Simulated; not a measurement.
**Cu started on a Li site next to Cu started on a Li site in rocksalt LiCl, 64 atoms, charge 0**

All numbers come from an electronic-structure code (PAW, plane waves, no spin–orbit coupling) at the single k point (¼, ¼, ¼) without its symmetry partners. The atoms were relaxed with PBEsol in a fixed cell; other functionals are single points on those atoms unless said otherwise. The valence top and gap of the host come from its small cell on a dense mesh, with the band extrema sought between the mesh points, lined up by the mean potential, PBEsol gap 6.34 eV, HSE06 gap 7.95 eV, r²SCAN gap 7.46 eV.

Relaxed structure:

```
CELL_PARAMETERS angstrom
10.13271 0.00000 0.00000
0.00000 10.13271 0.00000
0.00000 0.00000 10.13271
ATOMIC_POSITIONS crystal
Cl 0.25025 0.99962 0.99967
Cl 0.25022 0.00110 0.49966
Cl 0.25056 0.49943 0.99972
Cl 0.25336 0.49664 0.49975
Cl 0.75012 0.99979 0.99969
Cl 0.74981 0.00024 0.49968
Cl 0.75029 0.49969 0.99976
Cl 0.74907 0.49978 0.49981
Cl 0.00018 0.24968 0.99961
Cl 0.00141 0.24975 0.49955
Cl 0.00037 0.74952 0.99958
Cl 0.00080 0.74928 0.49963
Cl 0.50005 0.24997 0.99972
Cl 0.49714 0.25291 0.49965
Cl 0.50028 0.74969 0.99969
Cl 0.50027 0.74877 0.49983
Cl 0.00021 0.99959 0.24976
Cl 0.00029 0.99979 0.74944
Cl 0.00054 0.49953 0.25015
Cl 0.00058 0.49953 0.74915
Cl 0.50009 0.99992 0.25016
Cl 0.50011 0.00008 0.74922
Cl 0.50030 0.49978 0.25091
Cl 0.50061 0.50001 0.74845
Cl 0.24996 0.24937 0.25088
Cl 0.25023 0.24967 0.74876
Cl 0.25047 0.74937 0.25021
Cl 0.25047 0.74949 0.74922
Cl 0.74999 0.24984 0.25017
Cl 0.75000 0.24989 0.74919
Cl 0.75023 0.74965 0.24992
Cl 0.75030 0.74978 0.74952
Li 0.00025 0.99972 0.99950
Li 0.00040 0.99990 0.49945
Li 0.00062 0.49939 0.99964
Li 0.00183 0.49924 0.49964
Li 0.50005 0.00003 0.99978
Li 0.49963 0.00190 0.49978
Li 0.50032 0.49960 0.99961
Li 0.25023 0.24973 0.00034
Li 0.25031 0.74934 0.99971
Li 0.25102 0.74846 0.49969
Li 0.74999 0.24978 0.99972
Li 0.74842 0.25044 0.49960
Li 0.75028 0.74972 0.99971
Li 0.75030 0.74979 0.49978
Li 0.25032 0.99980 0.25013
Li 0.25034 0.99994 0.74963
Li 0.25088 0.49866 0.25090
Li 0.25130 0.49922 0.74889
Li 0.75009 0.99983 0.24989
Li 0.75006 0.99996 0.74961
Li 0.75014 0.49967 0.25012
Li 0.75027 0.49968 0.74969
Li 0.00047 0.24957 0.24994
Li 0.00051 0.24987 0.74922
Li 0.00048 0.74953 0.24965
Li 0.00036 0.74972 0.74940
Li 0.49931 0.25042 0.25080
Li 0.49979 0.25066 0.74873
Li 0.50026 0.74959 0.24982
Li 0.50030 0.74965 0.74954
Cu 0.50289 0.50331 0.49918
Cu 0.24770 0.24796 0.50132
```

Chemical potentials μ are those of reference phases of the elements at zero temperature by the same functional (the usual solids, diamond for C, grey Sn, and the molecules H2, N2, O2, F2, Cl2, Br2 and S8).

| functional | E(defect) − E(host) − Σ nμ + q·E_VBM (eV) | monopole (eV) | alignment (eV) | formation energy at E_F = VBM (eV) | moment (μB) | wall time, shared host |
| --- | --- | --- | --- | --- | --- | --- |
| PBEsol | 6.65 | 0.00 | 0.00 | 6.65 | 0 (no spin) | 32 s on 7 threads of Neoverse-V2 (relaxation) |
| HSE06 | 5.87 | 0.00 | 0.00 | 5.87 | 0 (no spin) | 3.9 min on 7 threads of Neoverse-V2 |
| r²SCAN | 6.78 | 0.00 | 0.00 | 6.78 | 0 (no spin) | 39 s on 7 threads of Neoverse-V2 |

HSE06 one-electron levels near the gap (the ten most localised at most), from the host's valence top:

| level (eV) | spin | filling | atoms sharing it | element of the atom with most weight |
| --- | --- | --- | --- | --- |
| 1.39 | both | 2.00 | 2.4 | Cu |
| 1.40 | both | 2.00 | 2.4 | Cu |
| 1.44 | both | 2.00 | 2.2 | Cu |
| 1.45 | both | 2.00 | 2.3 | Cu |
| 1.48 | both | 2.00 | 2.2 | Cu |
| 1.49 | both | 2.00 | 2.4 | Cu |
| 2.11 | both | 2.00 | 3.3 | Cu |
| 2.13 | both | 2.00 | 3.4 | Cu |
| 2.16 | both | 2.00 | 3.5 | Cu |
| 2.18 | both | 2.00 | 3.5 | Cu |

r²SCAN one-electron levels near the gap (the ten most localised at most), from the host's valence top:

```csv
level (eV),spin,filling,atoms sharing it,element of the atom with most weight
2.27,both,2.00,2.3,Cu
2.30,both,2.00,2.3,Cu
2.34,both,2.00,1.8,Cu
2.34,both,2.00,1.9,Cu
2.38,both,2.00,2.2,Cu
2.38,both,2.00,2.3,Cu
2.90,both,2.00,2.8,Cu
2.92,both,2.00,2.8,Cu
2.94,both,2.00,2.9,Cu
2.96,both,2.00,2.8,Cu
```

All elements are taken at their own reference at once; growth conditions shift these energies, within the limits that competing phases set.

The runs had no spin; a d shell or close levels can favour a state with a moment.

One k point and a cell of this size can leave errors of several tenths of an eV in such numbers.
